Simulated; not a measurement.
**Pressure against volume in Hg3GeO**

It was reached by relaxing an invented guess, and it needn't be the stable form of this composition.

The calculation used an electronic-structure code, DFT PBE, scalar-relativistic, plane waves, PAW. Plane waves to 420 eV, a 10×10×4 mesh through Γ for the 5-atom cell and 0.10 eV Gaussian smearing; no spin polarisation.

```
CELL_PARAMETERS angstrom
3.14129 0.00000 0.00000
0.00000 3.14129 0.00000
0.00000 0.00000 11.00594
ATOMIC_POSITIONS crystal
Ge 0.00000 0.00000 0.50000
Hg 0.00000 0.00000 0.76176
Hg 0.00000 0.00000 0.23824
Hg 0.50000 0.50000 0.00000
O 0.50000 0.50000 0.50000
```

The cell was set to several volumes, with shape and atoms relaxed at each where symmetry leaves them free. Pressure is positive in compression, and energies count from the lowest row. No row has a gap on its mesh.

```csv
row,V (Å³/atom),P (GPa),ΔE (meV/atom)
1,19.114,5.08,35.3
2,19.766,?,?
3,20.417,1.99,7.7
4,21.069,0.89,1.7
5,21.721,-0.02,0.0
6,22.372,-0.73,1.6
7,23.024,-1.22,5.6
8,23.893,-1.65,13.3
```

Problem. Find B = −V·ΔP/ΔV from rows 4 and 6 and from rows 1 and 3, and from the two its slope B′ and its value B0 at zero pressure.

Solution. Rows 4 and 6 give −(21.069 + 22.372)/2 × (-0.73 − (0.89))/(22.372 − 21.069) = 27.0 GPa at a mean pressure of 0.08 GPa. Rows 1 and 3 give −(19.114 + 20.417)/2 × (1.99 − (5.08))/(20.417 − 19.114) = 46.9 GPa at a mean pressure of 3.54 GPa. So B′ = (46.9 − 27.0)/(3.54 − (0.08)) = 5.75 and B0 = 27.0 − 5.75 × (0.08) = 26.5 GPa. A third-order Birch–Murnaghan fit to all the energies gives B0 = 25.5 GPa and B′ = 7.0.

Problem. Estimate the pressure and energy of row 2.

Solution. From row 5, V0 = 21.721 × (1 + (-0.02)/26.5) = 21.705 Å³/atom. Murnaghan's form P = (B0/B′)·[(V0/V)^B′ − 1] gives (26.5/5.75) × [(21.705/19.766)^5.75 − 1] = 3.28 GPa; the computed pressure is 3.31 GPa, so the estimate is off by -0.03 GPa. The work of compression from row 3, with the mean of the two pressures, gives ΔE = 7.7 + (3.28 + 1.99)/2 × (20.417 − 19.766)/160.2 × 1000 = 18.4 meV/atom (1 eV/Å³ = 160.2 GPa); the computed value is 18.6 meV/atom.

No dispersion correction is applied, so the spacing and binding between layers, chains or molecules are poorly described. These runs have no spin–orbit coupling, which can matter for Hg. All volumes keep the k mesh of the relaxed cell. A structure relaxed within its symmetry needn't be a true minimum.

Time and hardware: 9 of the runs behind this (inputs of 5 atoms; 1 unconverged or failed) lasted 51 s to 2.1 min of wall time each (median 70 s), on one thread of Intel Xeon at 2.7 GHz. For example: PBE fixed-volume relaxation (7 runs), 62 to 74 s each; PBE cell relaxation, 2.1 min. Launch command: `dft run input.yaml --threads 1 --pin off --max-ram 2560MiB --backend cpu --events-out ev --progress --plain --runs-dir out`. The times give a sense of scale, and aren't a controlled comparison. The hosts were shared, so the times are rough. The program was a development build.
